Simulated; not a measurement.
**HgO (rocksalt type): Wannier functions and tight-binding models**

Where do the localised orbitals of HgO (rocksalt type) sit, how far are they spread, and how do the settings change that? The runs, in order: PBE, anion s p, 6×6×6; PBE, anion s p, 4×4×4; PBE, anion s p, 8×8×8; PBE, anion p, 6×6×6; PBE, metal d and anion p, 6×6×6; PBE, metal d, 6×6×6; r2SCAN, anion s p, 6×6×6; r2SCAN, anion p, 6×6×6 (level, trial orbitals, Wannier mesh).

Computed with an electronic-structure code (plane waves, PAW, unless a step's input says otherwise).

3 further runs of the same task are left out: 3 that didn't finish.

## Step 1: Starting point

Symmetry: Fm-3m, No. 225, cubic system. The conventional cell has a = 4.857 Å, b = 4.857 Å, c = 4.857 Å, α = 90.00°, β = 90.00°, γ = 90.00°. Hg (site symmetry m-3m) is surrounded by 6 O at 2.43 Å. Around O (site symmetry m-3m) lie 6 Hg at 2.43 Å.

As a file:

```
Hg O
1.0
     0.00000    2.42835    2.42835
     2.42835    0.00000    2.42835
     2.42835    2.42835    0.00000
Hg O
1 1
Direct
  0.00000 0.00000 0.00000
  0.50000 0.50000 0.50000
```

The cell was relaxed beforehand with r2SCAN; those runs aren't shown. No run includes spin-orbit coupling, which matters for Hg.

## Step 2: PBE, anion s p, 6×6×6

File input.yaml:

```yaml
crystal:
  lattice:
    - [0.0, 2.4283474775, 2.4283474775]
    - [2.4283474775, 0.0, 2.4283474775]
    - [2.4283474775, 2.4283474775, 0.0]
  atoms:
    - { symbol: Hg, position: [0.0, 0.0, 0.0] }
    - { symbol: O, position: [0.5, 0.5, 0.5] }
kpoints:
  mp_grid: { grid: [8, 8, 8] }
  band_path:
    path:
      - [[0.0, 0.0, 0.0], [0.5, -1.967144869117e-35, 0.5], [0.625, 0.25, 0.625]]
      - [[0.375, 0.375, 0.75], [0.0, 0.0, 0.0], [0.5, 0.5, 0.5], [0.5, 0.25, 0.75], [0.5, -1.967144869117e-35, 0.5]]
    npoints: 10
hamiltonian:
  xc: pbe
scf:
  occupations: { method: fermi_dirac, width: 0.02 }
  n_extra_bands: 6
output:
  forces: false
  stress: false
  eigenvalues: true
  wannier:
    kmesh: [6, 6, 6]
    projections: [{ species: O, l: s, shell: 2 }, { species: O, l: p, shell: 2 }]
    minimise: true
    write_hr: true
    conv_tol: 1.0e-08
    max_iter: 3000
```

Run with:

```
$ dft run input.yaml --threads 4 --pin off --max-ram 3686MiB --backend cpu --events-out ev --progress --plain --runs-dir out
```

The program printed:

```text
Warning: RAYON_NUM_THREADS=4 ignored (pool sized by the plan → 4); use --threads N
scf.n_extra_bands = 6 over 13 filled bands (N_el = 26.0): the run solves 19 bands
Engine: dft, aarch64-unknown-linux-gnu
Pseudopotentials: kind: paw
Pseudopotential: Hg, paw, valence charge 20, recommended cutoff 420 eV (normal), Hg.paw
Pseudopotential: O, paw, valence charge 6, recommended cutoff 420 eV (normal), O.paw
Functional definition: PBE
  parameter kappa = 0.804
  parameter beta = 0.06672455060314922
  exchange = pbe_x(kappa = kappa, mu = beta*pi^2/3)
  correlation = pbe_c(beta = beta)
Crystal: 2 atoms, lattice volume = 28.639 Å³
Basis set: ecut = 420 eV, 537 PW (Γ)
Bands: 19, of which v1, the nominal top of the filled ones, is band 13 counted from 1 (12 counted from 0)
Symmetry: 48 space group operations
Space group: Fm-3m (ITA 225), of the structure as read, at distance tolerance 3.1e-5 Å
k-points: 29 of 512
Non-local potential: Hg, projectors of the file, l = 0: 3, l = 1: 2, l = 2: 2, l = 3: 1
Non-local potential: O, projectors of the file, l = 0: 2, l = 1: 2, l = 2: 1
PAW form: soft (Blöchl's): semilocal exchange-correlation on the pseudo side does not see the compensation charge
PAW one-centre angular grid: Hg, 590 points (default); XC on 64 Gauss nodes
PAW one-centre angular grid: O, 110 points (default); XC on 64 Gauss nodes
Initial density: superposition of atomic densities (neutral atoms: chi_scale 0, normalization atom), corrected by the library's trained network
Initial wavefunctions: pseudopotential atomic-orbital guess
Functional: x = pbe(κ = 0.804, μ = 0.2195149727645171), c = pbe(β = 0.06672455060314922)
SCF iter   1: F=—  HF=-14378.644602 eV  |F-HF|=—  |Δ(HF+E_count)|=         —  Δρ=2.31e-3  dr2=1.39e-3  ethr=1.77e-3  ⟨swp⟩=5.1  Hψ=2533  notcnv=0
preconditioner: auto → none  [insulator: Δε(μ)=0.048 eV  Ē_g=17.013 eV  σ=0.020 eV  W_gap=0.52  n_scr=14 (ndim 8)  ℏωp=29.4 eV  f_vac=0.003  D(μ)=1.03/eV (n_scr^D=8)  ε∞_Penn≈4.0]
SCF iter   2: F=—  HF=-14378.645254 eV  |F-HF|=—  |Δ(HF+E_count)|=   6.52e-4  Δρ=7.38e-4  dr2=1.12e-4  ethr=5.33e-6  ⟨swp⟩=2.4  Hψ=1074  notcnv=0  defer=20
SCF iter   3: F=—  HF=-14378.645300 eV  |F-HF|=—  |Δ(HF+E_count)|=   4.58e-5  Δρ=1.33e-4  dr2=2.34e-6  ethr=4.32e-7  ⟨swp⟩=2.4  Hψ=732  notcnv=0  defer=20
SCF iter   4: F=—  HF=-14378.645300 eV  |F-HF|=—  |Δ(HF+E_count)|=   2.06e-7  Δρ=3.14e-5  dr2=2.62e-7  ethr=9.01e-9  ⟨swp⟩=2.0  Hψ=746  notcnv=0  defer=20
iter 5 did not close the SCF: its close was put off for the readings that it lacked (scf_convergence_deferred on its scf_iter line)
SCF iter   5: F=-14378.645300 eV  HF=-14378.645300 eV  |F-HF|=3.53e-10  |Δ(HF+E_count)|=   9.11e-9  Δρ=9.14e-6  dr2=2.16e-8  ethr=1.01e-9  ⟨swp⟩=2.3  Hψ=787  notcnv=0  defer=20
SCF iter   6: F=-14378.645300 eV  HF=-14378.645300 eV  |F-HF|=2.75e-10  |Δ(HF+E_count)|=   1.28e-8  Δρ=1.23e-6  dr2=3.69e-10  ethr=8.32e-11  ⟨swp⟩=4.2  Hψ=1887  notcnv=0
SCF 1 converged in 6 iterations: F = -14378.645300 eV  dr2 = 3.69e-10
NSCF: frozen V_eff on 62 k-points
NSCF: frozen V_eff on 19 k-points
WARN: eigensolver did not converge (k=9): 1 band(s) unlocked after 20 sweeps at ethr=1.13e-12 eV (storage-precision floor; scheduled 1.00e-12 eV) (lowest unlocked band 18, counted from 0; max residual 5.33e-6 eV among the unlocked bands, 5.33e-6 eV over every band; other slots of this pass that fall short are told together in one closing line; warning suppressed until the next SCF loop or pass starts)
the Wannier pass solved 19 of the 216 points of its mesh, and has the states at the others by symmetry: states obtained by the crystal's operations at points that were solved too leave a residual of 5.60e-13 eV (read by the count's bands and the next), within 4.17e-6 eV
NSCF: frozen V_eff on 19 k-points
the Wannier pass solved 19 of the 216 points of its mesh, and has the states at the others by symmetry: states obtained by the crystal's operations at points that were solved too leave a residual of 4.47e-13 eV (read by the count's bands and the next), within 4.17e-6 eV
SCF converged after 6 iterations
Free energy (F): -14378.645300 eV
Harris-Foulkes:  -14378.645300 eV  (|F-HF|=2.75e-10)
Internal energy: -14378.643942 eV  (E = F + TS)
E sigma→0 (E₀):  -14378.644621 eV
Entropy (-TS):   -0.001358 eV (-0.679 meV/atom)
Fermi energy:    13.262142 eV
--- Per-component energies (eV) ---
  E_band       = -356.981630
  E_kinetic    = 775.344280
  E_local      = -2637.745962  (includes V_loc(G=0)·N_el)
  E_nonlocal   = 123.832990
  E_hartree    = 1105.670697
  E_xc         = -292.548572
  E_vxc        = -354.325552  (∫ρ·V_xc dr)
  E_paw        = -10102.062158  (= ΣΔE_a)
  E_vpaw       = -475.432529  (= ΣTr[D̂ρ^β])
  E_aug_tail   = 0.003139  (compensation charges beyond the density's cutoff)
  E_ewald      = -3351.138355
  E_smearing   = -0.001358  (= −TS)
  E_closure    = 0.000000  (closes the sum)
  Σ components = -14378.645300   (vs F -14378.645300, Δ=0.00e0)
--- Band table (eV; the first three rows and the last of 29) ---
  k-point 0: bands = ["-100.0039", "-48.5096", "-48.5096", "-48.5096", "-4.4623", "7.6147", "7.6147", "7.6147", "8.0153", "8.0153", "10.7423", "11.3109", "11.3109", "11.3109", "26.6233", "29.9908", "29.9908", "29.9908", "30.5716"]
  k-point 1: bands = ["-100.0038", "-48.5118", "-48.5100", "-48.5100", "-4.3649", "7.4781", "7.6043", "7.6043", "7.8642", "7.8642", "9.6997", "11.6565", "11.6565", "12.6930", "25.5955", "27.9462", "28.3158", "28.3158", "31.5491"]
  k-point 2: bands = ["-100.0037", "-48.5172", "-48.5108", "-48.5108", "-4.1196", "6.8728", "7.2092", "7.2092", "8.0078", "8.0078", "9.2707", "12.3751", "12.3751", "14.3398", "22.4224", "26.2512", "26.2512", "28.2775", "32.4661"]
  k-point 28: bands = ["-100.0034", "-48.5198", "-48.5198", "-48.5157", "-3.7994", "7.0655", "7.3161", "7.3161", "8.5525", "8.6022", "10.2390", "10.2390", "11.0455", "16.6036", "21.3549", "21.3549", "22.9627", "30.8445", "30.8445"]
Wannier search: line search 1 of at most 3000: gauge-dependent spread (as the search counts it) 0.8288477 Å², largest recent change 6.0e-2 Å² and fall left 1.4e-4 Å² against conv_tol 1.0e-8 Å², 0 stops escaped
```

Run time: 2.3 s. Hardware: 4 threads of Arm Neoverse N1, shared host; peak memory 0.3 GiB.

The eigensolver's warning concerns residuals under 0.0001 eV, too small to move the results.

wannier.win names the bands that the functions span: 5, combinations of 11-14 (counted from 1; 13 are filled by count, though the bands overlap). Combinations are drawn from entangled bands, so such a model needn't follow any one band.

The head of wannier.spreads.toml:

```toml
omega_i_ang2 = 9.002465060448046
omega_d_ang2 = 0.0015501353050025326
omega_od_ang2 = 0.6907965657203293
omega_total_ang2 = 9.694811761473378
least_projectability = 0.49328952997215547
b_vectors_match_mmn = true
n_iter = 52
converged = true
rejected_fitted_steps = 0
```

The functions (centres in Å, on-site energies from the highest level of the last filled band):

```csv
n,x,y,z,spread (Å²),on-site (eV),nearest atoms,distance (Å)
1,2.283,2.281,2.281,2.412,-5.877,O2,0.25
2,2.379,2.380,2.670,2.428,-5.790,O2,0.25
3,2.671,2.381,2.381,2.428,-5.791,O2,0.25
4,2.379,2.670,2.380,2.428,-5.790,O2,0.25
```

The largest hoppings ⟨m, 0|H|n, R⟩, one of each Hermitian pair (signs follow the phases of the functions):

```csv
m,n,R,distance (Å),t (eV)
1,3,0 0 0,0.41,-3.803
1,2,0 0 0,0.41,-3.802
1,4,0 0 0,0.41,-3.802
2,3,0 0 0,0.41,-3.760
3,4,0 0 0,0.41,-3.760
2,4,0 0 0,0.41,-3.759
4,3,1 -1 0,3.02,-0.375
2,3,1 0 -1,3.02,-0.375
```

Interpolated bands at the corners of the path, eV from the highest level of the last filled band:

```csv
point,e1,e2,e3,e4
Γ,-17.74,-1.97,-1.97,-1.97
X,-17.17,-4.49,-2.78,-2.78
U,-17.09,-3.26,-3.08,-1.31
K,-17.09,-3.26,-3.07,-1.31
Γ,-17.74,-1.97,-1.97,-1.97
L,-17.02,-3.64,0.00,0.00
W,-17.06,-3.10,-3.03,-2.09
X,-17.17,-4.49,-2.78,-2.78
```

Along the path each interpolated band stays within 0.01, 1.01, 0.27, 1.14 eV of the nearest computed level, from the lowest band up.

Misses of an eV or more mean that the model does not follow those bands.

## Step 3: PBE, anion s p, 4×4×4

input.yaml, as its differences from that of step 2:

```diff
@@ -25,3 +25,3 @@
   wannier:
-    kmesh: [6, 6, 6]
+    kmesh: [4, 4, 4]
     projections: [{ species: O, l: s, shell: 2 }, { species: O, l: p, shell: 2 }]
```

Run with:

```
$ dft run input.yaml --threads 4 --pin off --max-ram 3686MiB --backend cpu --events-out ev --progress --plain --runs-dir out
```

The program printed:

```text
Warning: RAYON_NUM_THREADS=4 ignored (pool sized by the plan → 4); use --threads N
scf.n_extra_bands = 6 over 13 filled bands (N_el = 26.0): the run solves 19 bands
Engine: dft, aarch64-unknown-linux-gnu
Pseudopotentials: kind: paw
Pseudopotential: Hg, paw, valence charge 20, recommended cutoff 420 eV (normal), Hg.paw
Pseudopotential: O, paw, valence charge 6, recommended cutoff 420 eV (normal), O.paw
Functional definition: PBE
  parameter kappa = 0.804
  parameter beta = 0.06672455060314922
  exchange = pbe_x(kappa = kappa, mu = beta*pi^2/3)
  correlation = pbe_c(beta = beta)
Crystal: 2 atoms, lattice volume = 28.639 Å³
Basis set: ecut = 420 eV, 537 PW (Γ)
Bands: 19, of which v1, the nominal top of the filled ones, is band 13 counted from 1 (12 counted from 0)
Symmetry: 48 space group operations
Space group: Fm-3m (ITA 225), of the structure as read, at distance tolerance 3.1e-5 Å
k-points: 29 of 512
Non-local potential: Hg, projectors of the file, l = 0: 3, l = 1: 2, l = 2: 2, l = 3: 1
Non-local potential: O, projectors of the file, l = 0: 2, l = 1: 2, l = 2: 1
PAW form: soft (Blöchl's): semilocal exchange-correlation on the pseudo side does not see the compensation charge
PAW one-centre angular grid: Hg, 590 points (default); XC on 64 Gauss nodes
PAW one-centre angular grid: O, 110 points (default); XC on 64 Gauss nodes
Initial density: superposition of atomic densities (neutral atoms: chi_scale 0, normalization atom), corrected by the library's trained network
Initial wavefunctions: pseudopotential atomic-orbital guess
Functional: x = pbe(κ = 0.804, μ = 0.2195149727645171), c = pbe(β = 0.06672455060314922)
SCF iter   1: F=—  HF=-14378.644602 eV  |F-HF|=—  |Δ(HF+E_count)|=         —  Δρ=2.31e-3  dr2=1.39e-3  ethr=1.77e-3  ⟨swp⟩=5.1  Hψ=2533  notcnv=0
preconditioner: auto → none  [insulator: Δε(μ)=0.048 eV  Ē_g=17.013 eV  σ=0.020 eV  W_gap=0.52  n_scr=14 (ndim 8)  ℏωp=29.4 eV  f_vac=0.003  D(μ)=1.03/eV (n_scr^D=8)  ε∞_Penn≈4.0]
SCF iter   2: F=—  HF=-14378.645254 eV  |F-HF|=—  |Δ(HF+E_count)|=   6.52e-4  Δρ=7.38e-4  dr2=1.12e-4  ethr=5.33e-6  ⟨swp⟩=2.4  Hψ=1074  notcnv=0  defer=20
SCF iter   3: F=—  HF=-14378.645300 eV  |F-HF|=—  |Δ(HF+E_count)|=   4.58e-5  Δρ=1.33e-4  dr2=2.34e-6  ethr=4.32e-7  ⟨swp⟩=2.4  Hψ=732  notcnv=0  defer=20
SCF iter   4: F=—  HF=-14378.645300 eV  |F-HF|=—  |Δ(HF+E_count)|=   2.06e-7  Δρ=3.14e-5  dr2=2.62e-7  ethr=9.01e-9  ⟨swp⟩=2.0  Hψ=746  notcnv=0  defer=20
iter 5 did not close the SCF: its close was put off for the readings that it lacked (scf_convergence_deferred on its scf_iter line)
SCF iter   5: F=-14378.645300 eV  HF=-14378.645300 eV  |F-HF|=3.53e-10  |Δ(HF+E_count)|=   9.11e-9  Δρ=9.14e-6  dr2=2.16e-8  ethr=1.01e-9  ⟨swp⟩=2.3  Hψ=787  notcnv=0  defer=20
SCF iter   6: F=-14378.645300 eV  HF=-14378.645300 eV  |F-HF|=2.75e-10  |Δ(HF+E_count)|=   1.28e-8  Δρ=1.23e-6  dr2=3.69e-10  ethr=8.32e-11  ⟨swp⟩=4.2  Hψ=1887  notcnv=0
SCF 1 converged in 6 iterations: F = -14378.645300 eV  dr2 = 3.69e-10
NSCF: frozen V_eff on 62 k-points
NSCF: frozen V_eff on 11 k-points
WARN: eigensolver did not converge (k=3): 1 band(s) unlocked after 20 sweeps at ethr=1.20e-12 eV (storage-precision floor; scheduled 1.00e-12 eV) (lowest unlocked band 18, counted from 0; max residual 2.26e-5 eV among the unlocked bands, 2.26e-5 eV over every band; other slots of this pass that fall short are told together in one closing line; warning suppressed until the next SCF loop or pass starts)
WARN: eigensolver did not converge in 3 slots of this pass, the one above among them; of largest residual over every band (k=9): 1 band(s) unlocked (lowest unlocked band 18, counted from 0; max residual 7.50e-5 eV among the unlocked bands, 7.50e-5 eV over every band); of lowest unlocked band (k=3): band 18
the Wannier pass solved 11 of the 64 points of its mesh, and has the states at the others by symmetry: states obtained by the crystal's operations at points that were solved too leave a residual of 2.68e-13 eV (read by the count's bands and the next), within 6.67e-6 eV
NSCF: frozen V_eff on 11 k-points
the Wannier pass solved 11 of the 64 points of its mesh, and has the states at the others by symmetry: states obtained by the crystal's operations at points that were solved too leave a residual of 3.82e-13 eV (read by the count's bands and the next), within 6.67e-6 eV
SCF converged after 6 iterations
Free energy (F): -14378.645300 eV
Harris-Foulkes:  -14378.645300 eV  (|F-HF|=2.75e-10)
Internal energy: -14378.643942 eV  (E = F + TS)
E sigma→0 (E₀):  -14378.644621 eV
Entropy (-TS):   -0.001358 eV (-0.679 meV/atom)
Fermi energy:    13.262142 eV
--- Per-component energies (eV) ---
  E_band       = -356.981630
  E_kinetic    = 775.344280
  E_local      = -2637.745962  (includes V_loc(G=0)·N_el)
  E_nonlocal   = 123.832990
  E_hartree    = 1105.670697
  E_xc         = -292.548572
  E_vxc        = -354.325552  (∫ρ·V_xc dr)
  E_paw        = -10102.062158  (= ΣΔE_a)
  E_vpaw       = -475.432529  (= ΣTr[D̂ρ^β])
  E_aug_tail   = 0.003139  (compensation charges beyond the density's cutoff)
  E_ewald      = -3351.138355
  E_smearing   = -0.001358  (= −TS)
  E_closure    = 0.000000  (closes the sum)
  Σ components = -14378.645300   (vs F -14378.645300, Δ=0.00e0)
--- Band table (eV; the first three rows and the last of 29) ---
  k-point 0: bands = ["-100.0039", "-48.5096", "-48.5096", "-48.5096", "-4.4623", "7.6147", "7.6147", "7.6147", "8.0153", "8.0153", "10.7423", "11.3109", "11.3109", "11.3109", "26.6233", "29.9908", "29.9908", "29.9908", "30.5716"]
  k-point 1: bands = ["-100.0038", "-48.5118", "-48.5100", "-48.5100", "-4.3649", "7.4781", "7.6043", "7.6043", "7.8642", "7.8642", "9.6997", "11.6565", "11.6565", "12.6930", "25.5955", "27.9462", "28.3158", "28.3158", "31.5491"]
  k-point 2: bands = ["-100.0037", "-48.5172", "-48.5108", "-48.5108", "-4.1196", "6.8728", "7.2092", "7.2092", "8.0078", "8.0078", "9.2707", "12.3751", "12.3751", "14.3398", "22.4224", "26.2512", "26.2512", "28.2775", "32.4661"]
  k-point 28: bands = ["-100.0034", "-48.5198", "-48.5198", "-48.5157", "-3.7994", "7.0655", "7.3161", "7.3161", "8.5525", "8.6022", "10.2390", "10.2390", "11.0455", "16.6036", "21.3549", "21.3549", "22.9627", "30.8445", "30.8445"]
Wannier search: line search 1 of at most 3000: gauge-dependent spread (as the search counts it) 0.6559705 Å², largest recent change 9.7e-3 Å² and fall left 4.0e-6 Å² against conv_tol 1.0e-8 Å², 0 stops escaped
```

It took 1.8 s on 4 threads of Arm Neoverse N1, shared host; peak memory 0.27 GiB.

The eigensolver's warning concerns residuals under 0.0001 eV, too small to move the results.

wannier.win names the bands that the functions span: 5, combinations of 6-14 (counted from 1; 13 are filled by count, though the bands overlap). Combinations are drawn from entangled bands, so such a model needn't follow any one band.

The head of wannier.spreads.toml:

```toml
omega_i_ang2 = 5.885139026669222
omega_d_ang2 = 0.0035686143432782087
omega_od_ang2 = 0.4196835815304854
omega_total_ang2 = 6.308391222542985
least_projectability = 0.7599333817771969
b_vectors_match_mmn = true
n_iter = 75
converged = true
rejected_fitted_steps = 0
```

The functions (centres in Å, on-site energies from the highest level of the last filled band):

```csv
n,x,y,z,spread (Å²),on-site (eV),nearest atoms,distance (Å)
1,2.256,2.256,2.256,1.570,-5.979,O2,0.30
2,2.372,2.372,2.712,1.579,-5.888,O2,0.29
3,2.712,2.372,2.372,1.579,-5.888,O2,0.29
4,2.372,2.712,2.372,1.579,-5.888,O2,0.29
```

Along the path each interpolated band stays within 0.00, 1.12, 0.14, 0.19 eV of the nearest computed level, from the lowest band up.

Misses of an eV or more mean that the model does not follow those bands.

(Continued in part 2 of 3.)
